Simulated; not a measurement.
Theory: DFT PBE, scalar-relativistic, plane waves, PAW. All cells share a 420 eV cutoff and Γ-centred k meshes spaced at most about 0.3 Å⁻¹ (about 0.25 or finer for metals, 2π included). No spin polarisation.

Temperature and zero-point effects are left out.

Question: Which of these relaxed structures of Zn2Cd3O5 is the lowest in energy?
A.

```cif
data_structure
_symmetry_space_group_name_H-M 'I-4m2'
_symmetry_Int_Tables_number 119
_cell_length_a 3.4537
_cell_length_b 3.4537
_cell_length_c 24.9735
_cell_angle_alpha 90.000
_cell_angle_beta 90.000
_cell_angle_gamma 90.000
_cell_volume 297.88
loop_
_atom_site_label
_atom_site_type_symbol
_atom_site_symmetry_multiplicity
_atom_site_Wyckoff_symbol
_atom_site_fract_x
_atom_site_fract_y
_atom_site_fract_z
_atom_site_occupancy
Zn1 Zn 4 e 0.50000 0.50000 0.09738 1
Cd1 Cd 2 a 0.00000 0.00000 0.00000 1
Cd2 Cd 4 e 0.00000 0.00000 0.19472 1
O1 O 4 f 0.00000 0.50000 0.13923 1
O2 O 2 d 0.50000 0.00000 0.25000 1
O3 O 4 f 0.50000 0.00000 0.44452 1
```

B.

```cif
data_structure
_symmetry_space_group_name_H-M 'C2'
_symmetry_Int_Tables_number 5
_cell_length_a 4.8151
_cell_length_b 5.3778
_cell_length_c 10.6138
_cell_angle_alpha 90.000
_cell_angle_beta 103.065
_cell_angle_gamma 90.000
_cell_volume 267.73
loop_
_atom_site_label
_atom_site_type_symbol
_atom_site_symmetry_multiplicity
_atom_site_Wyckoff_symbol
_atom_site_fract_x
_atom_site_fract_y
_atom_site_fract_z
_atom_site_occupancy
Zn1 Zn 4 c 0.56006 0.05335 0.69519 1
Cd1 Cd 2 b 0.50000 0.55681 0.50000 1
Cd2 Cd 4 c 0.19147 0.04813 0.89575 1
O1 O 4 c 0.15942 0.91269 0.69725 1
O2 O 4 c 0.70773 0.96944 0.88661 1
O3 O 2 b 0.50000 0.97589 0.50000 1
```

Answer: A. The other, B, lies 78 meV/atom higher. Forms: A I-4m2; B C2. Counting O atoms around Cd and Zn (those within 1.25 times the shortest such distance or 1.15 times the sum of covalent radii, 1.27 where that leaves under three): A has Zn 4, Cd 4; B has Zn 4, Cd 5. Origin: A, invented; B, invented, then shaken at random and relaxed again. Shaken at random and relaxed again, A came back.

Cells without such a test can be saddle points. Some candidate types were left out of the draw beforehand, so a known form may be missing.
